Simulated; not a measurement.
# AlP: the cell at several levels of theory

One table from this session's results is given with a row withheld; the runs are named, their logs left out.

Code: an electronic-structure code. PAW datasets, plane waves, zero pressure. Computed, not measured; no magnetism was allowed, and the structure may never have been made.

## The system as given

This is the cell as the run starts from it, not yet at rest; its lengths are not the crystal's.

The symmetry is P6_3/mmc (No. 194, hexagonal); a = 3.855 Å, c = 4.819 Å in the conventional setting, 15.51 Å³ an atom. Around Al lie 5 P at 2.23–2.41 Å; around P lie 5 Al at 2.23–2.41 Å.

As a file:

```cif
data_structure
_symmetry_space_group_name_H-M 'P 1'
_symmetry_Int_Tables_number 1
_cell_length_a 3.8552
_cell_length_b 3.8552
_cell_length_c 4.8187
_cell_angle_alpha 90.000
_cell_angle_beta 90.000
_cell_angle_gamma 120.000
_cell_volume 62.02
loop_
_atom_site_label
_atom_site_type_symbol
_atom_site_fract_x
_atom_site_fract_y
_atom_site_fract_z
_atom_site_occupancy
Al1 Al 0.33333 0.66667 0.25000 1
Al2 Al 0.66667 0.33333 0.75000 1
P1 P 0.66667 0.33333 0.25000 1
P2 P 0.33333 0.66667 0.75000 1
```

The first run:

input.yaml

```yaml
crystal:
  lattice:
    - [3.8551899926, 0.0, 0.0]
    - [-1.9275949963, 3.33869247, 0.0]
    - [0.0, 0.0, 4.8187314]
  atoms:
    - { symbol: Al, position: [0.3333333333, 0.6666666667, 0.25] }
    - { symbol: Al, position: [0.6666666667, 0.3333333333, 0.75] }
    - { symbol: P, position: [0.6666666667, 0.3333333333, 0.25] }
    - { symbol: P, position: [0.3333333333, 0.6666666667, 0.75] }
kpoints:
  mp_grid: { grid: [12, 12, 6] }
hamiltonian:
  xc: pbe
scf:
  occupations: { method: fermi_dirac, width: 0.02 }
relax:
  f_tol: 0.005
  cell: {}
```

On the command line:

```console
$ dft run input.yaml --threads 2 --pin off --max-ram 2211MiB --backend cpu --events-out ev --progress --plain --runs-dir out
```

Among the steps run: Relaxation with PBE; Relaxation with r2SCAN; Relaxing with PBEsol; Relaxation with LDA; HSE06: cell and atoms.

One table of the session follows, with a row left open; its other results are not shown here.

```
 level  a (Å)  c (Å)  volume (Å³/atom)
   PBE  4.086  5.502            19.889
r2SCAN  4.049  5.530            19.627
PBEsol  4.065  5.434            19.437
   LDA  4.037  5.405            19.068
 HSE06      ?      ?                 ?
```

Q: Estimate the row for HSE06 from the others.

As computed: a (Å): 4.048; c (Å): 5.526; volume (Å³/atom): 19.600. In the column «a (Å)» it lies between LDA (4.037) and r2SCAN (4.049).

The first relaxation changed the volume by +28.3 % from the start. The volume runs from LDA (least) to PBE (most), a spread of 4.3 %, or 1.4 % in length if all axes shared it alike. The meshes differ: PBE 12×12×6, r2SCAN 6×6×4, PBEsol 6×6×4, LDA 6×6×4, HSE06 6×6×4.

Wall times with 4 atoms in the input: PBEsol relaxation, 9.8 s; LDA relaxation, 10 s; r2SCAN relaxation, 53 s; PBE relaxation, 83 s; HSE06 relaxation, 4 min. They ran on 2 threads (processor not recorded). This isn't a like-for-like benchmark. The program was a development build.
